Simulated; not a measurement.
## BiSCl (Janus 2H monolayer) under strain

BiSCl as a Janus 2H monolayer, relaxed with r2SCAN in a plane-wave code. The sheet's in-plane cell has a = 3.916 Å, b = 3.916 Å (γ = 120.0°), and its outermost atoms lie 3.44 Å apart along the normal. Around Bi lie 3 S at 2.73 Å and 3 Cl at 2.96 Å; around S lie 3 Bi at 2.73 Å; around Cl lie 3 Bi at 2.96 Å.

The axes x, y and z are those of this cell:
```
CELL_PARAMETERS angstrom
3.91619 0.00000 0.00000
-1.95809 3.39152 0.00000
0.00000 0.00000 30.27080
ATOMIC_POSITIONS crystal
Bi 0.33333 0.66667 0.30147
S 0.66667 0.33333 0.35214
Cl 0.66667 0.33333 0.23834
```
Periodic in the plane only; c spans the vacuum.

Unstrained: The PBE gap is indirect, 2.288 eV (Γ–K (0.38 of the way from Γ) to M), below the direct gap of 2.725 eV at Γ–M (0.50 of the way from Γ). The r2SCAN gap is indirect, 2.541 eV (Γ–K (0.38 of the way from Γ) to M), below the direct gap of 2.984 eV at Γ–M (0.50 of the way from Γ). With HSE06 the valence top lies at Γ–K (0.38 of the way from Γ) and the conduction bottom at M, 2.960 eV higher; the smallest vertical gap, at Γ–M (0.50 of the way from Γ), is 3.435 eV. Meshes: PBE 12×12×1, r2SCAN 12×12×1, HSE06 6×6×1. Strains are changes of length per length, and xy shears are angles. After each strain the atoms were relaxed again with r2SCAN within the symmetry that the strain leaves, so tilts or polar shifts that break it weren't tested; points keep the names that they have in the unstrained zone. The calculation is spin-unpolarised, and the structure need not be a phase that has been made.

Changes of the least gap in eV (an overlap counts as a negative gap):
```json
{"strain": "in-plane biaxial +3.0 %", "area change (%)": "+6.1", "space group": "–", "PBE": "+0.127", "r2SCAN": "+0.128", "HSE06": "+0.151", "energy rise, r2SCAN (meV/atom)": "15.0"}
{"strain": "in-plane biaxial -2.5 %", "area change (%)": "-4.9", "space group": "–", "PBE": "-0.154", "r2SCAN": "-0.165", "HSE06": "-0.176", "energy rise, r2SCAN (meV/atom)": "10.4"}
{"strain": "xy shear, engineering strain (angle) -5.0 %", "area change (%)": "-0.1", "space group": "–", "PBE": "-0.104", "r2SCAN": "-0.112", "HSE06": "-0.114", "energy rise, r2SCAN (meV/atom)": "1.7"}
{"strain": "uniaxial -1.0 % along y", "area change (%)": "-1.0", "space group": "–", "PBE": "-0.056", "r2SCAN": "-0.059", "HSE06": "-0.063", "energy rise, r2SCAN (meV/atom)": "0.4"}
```

In-plane biaxial +3.0 %. HSE06: the gap goes from 2.960 to 3.111 eV (+0.151 eV); the edges go from Γ–K (0.38) → M to Γ–K (0.41) → M. Stress change with r2SCAN, compression positive: xx -1.68, yy -1.68 N/m.

In-plane biaxial -2.5 %. HSE06: the gap goes from 2.960 to 2.784 eV (-0.176 eV); the edges go from Γ–K (0.38) → M to Γ–K (0.34) → M. Stress change with r2SCAN, compression positive: xx +1.62, yy +1.62 N/m.

Xy shear, engineering strain (angle) -5.0 %. HSE06: the gap goes from 2.960 to 2.846 eV (-0.114 eV); the edges go from Γ–K (0.38) → M to (0.130, -0.255, 0) → M. Stress change with r2SCAN, compression positive: xx +0.04, yy +0.09, xy +0.24 N/m.

Uniaxial -1.0 % along y, other directions held. HSE06: the gap goes from 2.960 to 2.897 eV (-0.063 eV); the M points, equivalent before, split by 35 meV, and the conduction bottom lies at those like (0, 1/2, 0). Stress change with r2SCAN, compression positive: xx +0.26, yy +0.36 N/m.

Spin-orbit coupling is left out; in compounds of Pb, Bi, Tl or Hg it can lower a gap by up to about 1 eV, split its edges or invert the bands.

Where an edge lies off the special points, it is a point of the mesh or the k point where a search put PBE's edge or least direct gap, reused for the other functionals, whose own edges may lie a little apart.

Coordinates of k points refer to the reciprocal vectors of the primitive cell of the runs.

The meshes of the hybrids are coarse, so their gaps aren't converged to the digits shown.

Wall-clock times with 3 atoms in the input: PBE single point (5 runs), 5.6 to 20 s each; r2SCAN single point (5 runs), 14 to 47 s each; HSE06 single point (5 runs), 2.3 to 6.1 min each. They ran on 4 threads of Arm Neoverse V2. Launch command: `dft run input.yaml --threads 4 --pin off --max-ram 5529MiB --backend cpu --events-out ev --progress --plain --runs-dir out`. This isn't a like-for-like benchmark. The hosts were shared with other jobs. The program was a development build.
